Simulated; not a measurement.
## Energy, volume and coordination in Ta5Cu

The calculation used an electronic-structure code, DFT PBE, scalar-relativistic, plane waves, PAW. All cells share a 420 eV cutoff and Γ-centred k meshes spaced about 0.3 Å⁻¹ or finer (0.25 for metals, 2π included). No spin polarisation.

All energies are static (0 K, no zero-point motion). Rows are sorted by volume; energies count from the lowest form computed. Coordination counts all near atoms (those within 1.25 times the shortest distance at each site; a plus sign parts nearer from farther groups; a slash parts the counts of unlike sites). The table shows 5 of 6 forms computed.

| row | form | source | atoms | coordination | V (Å³/atom) | gap on mesh (eV) | ΔE (meV/atom) |
| --- | --- | --- | --- | --- | --- | --- | --- |
| 1 | P4/mmm | invented | 6 | Ta 14/8+6/9+5, Cu 8+6 | 17.3 | 0 | 38 |
| 2 | P4/nmm | invented | 12 | Ta 14/8+6/9+5, Cu 9+5 | 17.3 | 0 | 0 |
| 3 | Cmme | invented | 12 | Ta 12/8+6, Cu 12 | 17.4 | 0 | 33 |
| 4 | P-3m1 | invented | 6 | Ta 8+6, Cu 8+6 | 17.4 | 0 | 138 |
| 5 | P4/mmm | invented | 6 | Ta 12/4+8, Cu 12 | 17.4 | 0 | ? |

The cell of row 5:

```xyz
6
Lattice="2.7828 0.0000 0.0000 0.0000 2.7828 0.0000 0.0000 0.0000 13.5187" Properties=species:S:1:pos:R:3 pbc="T T T"
Ta    1.3914    1.3914    4.3391
Ta    1.3914    1.3914    9.1796
Ta    0.0000    0.0000    1.9906
Ta    0.0000    0.0000   11.5282
Ta    0.0000    0.0000    6.7594
Cu    1.3914    1.3914    0.0000
```

Question: Estimate the missing energy, and say where the row ranks.

Answer: 104 meV/atom, which puts it above row 1 and below row 4. Counting all near atoms, row 5 has Ta 12/4+8, Cu 12 and the lowest form (row 2) has Ta 14/8+6/9+5, Cu 9+5.

An observed structure of this formula, if there is one, may be missing.

Spin–orbit coupling, which can matter for Ta, is left out. Cells relaxed within their symmetry can be saddle points. Some structure types and database cells were kept out of the candidates from the start, so a known form may be missing.

The nearly constant volume shows that packing density does not set the energy order, and neither does the coordination of Cu: twelvefold Cu occurs at both 33 and 104 meV/atom, and 8+6 Cu at both 38 and 138. In row 5, Cu sits in a nearly fcc-like environment, while the Ta layers are stretched along the long axis, leaving 4+8 contacts. This probably costs energy because the partly filled d band of Ta favours bcc-like surroundings. Row 4 breaks any simple rule of this kind, since every site is 8+6 and yet it lies highest. Chemical order may be the reason: if its Cu atoms are dispersed among Ta, it gives up Cu–Cu contacts such as those within the Cu layers of row 5, an unfavourable exchange in a system known to demix. The energies rank these arrangements only against each other, so even the lowest form is not shown to be stable against separation into elemental Ta and Cu.

Time and hardware: 12 of the runs behind this (PBE cell relaxation; inputs of 6 to 12 atoms) needed 50 s to 22 min of wall time each (median 4.4 min), on one thread of Intel Xeon at 2.5 GHz (Skylake/Cascade Lake). Launch command: `dft run input.yaml --threads 1 --pin off --max-ram 2560MiB --backend cpu --events-out ev --progress --plain --runs-dir out`. The hosts were shared, so the times are rough. The program was a development build.
